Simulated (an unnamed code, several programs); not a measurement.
InGaBi₂ as one 4-atom ordering (R3m) on the zincblende lattice, relaxed with PBE in the unnamed code (plane waves, PAW): the symmetry is R3m (No. 160, trigonal); conventional cell a = 4.711 Å, c = 23.050 Å, 36.92 Å³ an atom. Around Ga lie 4 Bi at 2.80–2.84 Å; around In lie 4 Bi at 2.93–2.96 Å; around Bi lie 3 Ga at 2.84 Å and 1 In at 2.96 Å; around Bi lie 1 Ga at 2.80 Å and 3 In at 2.93 Å. The cell was then scaled with its shape and fractional coordinates held, which makes it stiffer than a relaxed compression. Values at 0 K without nuclear motion; spin polarisation is off, and the phase may be a hypothetical one.

```tsv
V (Å³/atom)	E (meV/atom)
34.707	15.09
35.814	3.51
36.922	0.00
39.137	12.17
```

**Question.** Pass a cubic E = c₀ + c₁u + c₂u² + c₃u³, with u = V − 36.645 Å³, through these points.

**Answer.** c₀ = 0.19, c₁ = -1.474, c₂ = 2.907, c₃ = -0.1548 (meV and Å³).

**Question.** Where is the minimum, and what bulk modulus follows?

**Answer.** dE/du = 0 at u = +0.259, so V₀ = 36.90 Å³. B = V₀ d²E/dV² = 36.90 × (2c₂ + 6c₃u) = 36.90 × 5.573 = 206 meV/Å³, and 1 meV/Å³ is 0.16022 GPa: 33 GPa. A third-order Birch-Murnaghan fit to all five points gives 36.91 Å³ and 33 GPa.

**Question.** Predict the energy and the pressure at the withheld volume, 38.030 Å³.

**Answer.** With u = +1.385: E ≈ 3.31 meV and P = −dE/dV ≈ -0.91 GPa. The run gives 3.26 meV and, from its stress, -0.90 GPa.

Time and hardware: 5 of the runs behind this (PBE single point; inputs of 4 atoms) took 7.3 to 8.7 s of wall time each (median 8 s), on 2 threads of Arm Neoverse V1. Launch command: `dft run input.yaml --threads 2 --pin off --max-ram 2764MiB --backend cpu --events-out ev --progress --plain --runs-dir out`. The hosts were shared, so the times are rough. The unnamed code was a development build.
